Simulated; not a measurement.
## Structures of Cd$_{3}$F: which is lowest?

Plane-wave DFT with scalar-relativistic PAW potentials, cutoff 420 eV, Γ-centred meshes chosen by cell and gap, Gaussian smearing with energies taken to zero width. Every cell was relaxed (cell and atoms) in a run of its own, within the symmetry of its start. Functional: PBE.

Relaxed structures (starts from databases or built by putting these elements on another compound's sites):
A. Fm-3m, 4 atoms in the computed cell, a = 6.920 Å; sites (symmetry × multiplicity) Cd -43m × 8 + m-3m × 4, F m-3m × 4; start: built
B. R-3c, 8 atoms in the computed cell, a = 6.452 Å, c = 13.903 Å; sites (symmetry × multiplicity) Cd .2 × 18, F -3. × 6; start: built

Q: Rank them by energy. Could pressure change the order?

A:
| structure | group | E − E(lowest) (meV/atom) | V (Å³/atom) | gap on mesh (eV) |
| --- | --- | --- | --- | --- |
| B | R-3c | 0.0 | 20.89 | 0.00 |
| A | Fm-3m | 118 | 20.71 | 0.00 |

B is lowest, 118 meV/atom under A. The two lowest differ in volume by under 3 %, too little for a first-order estimate of what pressure does to that pair (other pairs aren't weighed here); with rigid cells even 3 % in favour of the higher one would need about 30 GPa. Other structures may lie lower than all of these, and vibrations aren't counted.

Spin polarisation was left out, and a magnetic state may lie lower.

Time and hardware: of two timed runs behind this (PBE cell relaxation; inputs of 4 to 8 atoms), the shorter took 27 s of wall time and the longer 2.9 min, on one thread of Arm Neoverse V2. Launch command: `dft run input.yaml --threads 1 --pin off --max-ram 2560MiB --backend cpu --events-out ev --progress --plain --runs-dir out`. The hosts were shared, so the times are rough. The program was a development build.
